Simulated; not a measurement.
Stackings of close-packed layers of AlP (tetrahedral net, letters for double layers), each relaxed to a stress under 0.05 GPa; h and k mark layers whose two neighbours have the same or different letters; energies count from the stacking AB (P6_3mc).

All numbers below come from DFT PBEsol, scalar-relativistic, plane waves, PAW.

Cutoff 420 eV, Gaussian smearing of 0.02 eV, energies at zero smearing, symmetry of each start kept, no spin polarisation.

```
                start atoms k mesh excess energy (meV/atom) spacing of like layers (Å) a (Å) gap on the mesh (eV)
            ABC (kkk)      6   9×9×3                      -3.0                       3.158  3.868                  1.54
          ABCB (hkhk)      8   9×9×2                      -2.1                       3.163  3.865                  1.77
      ABCACB (hkkhkk)     12   9×9×2                      -2.5                       3.161  3.866                  1.78
ABACBCACB (hhkkhkhkk)     18   9×9×1                      -2.1                       3.163  3.865                  1.74
    ABACACB (hhkhhkk)     14   9×9×2                      -1.6                       3.164  3.864                  1.75
  ABACBCAB (hhkkhkkh)     16   9×9×1                      -1.8                       3.163  3.865                  1.75
```

An odd mesh misses points on the zone edge, so a gap read on it can be too wide.

Cost: 7 timed runs behind this (PBEsol cell relaxation; inputs of 4 to 18 atoms) took 10 to 62 s of wall time each (median 38 s), on one thread of Intel Xeon 6975P-C (Granite Rapids). Launch command: `dft run input.yaml --threads 1 --pin off --max-ram 2560MiB --backend cpu --events-out ev --progress --plain --runs-dir out`. The hosts were shared, so the times are rough. The program was a development build.
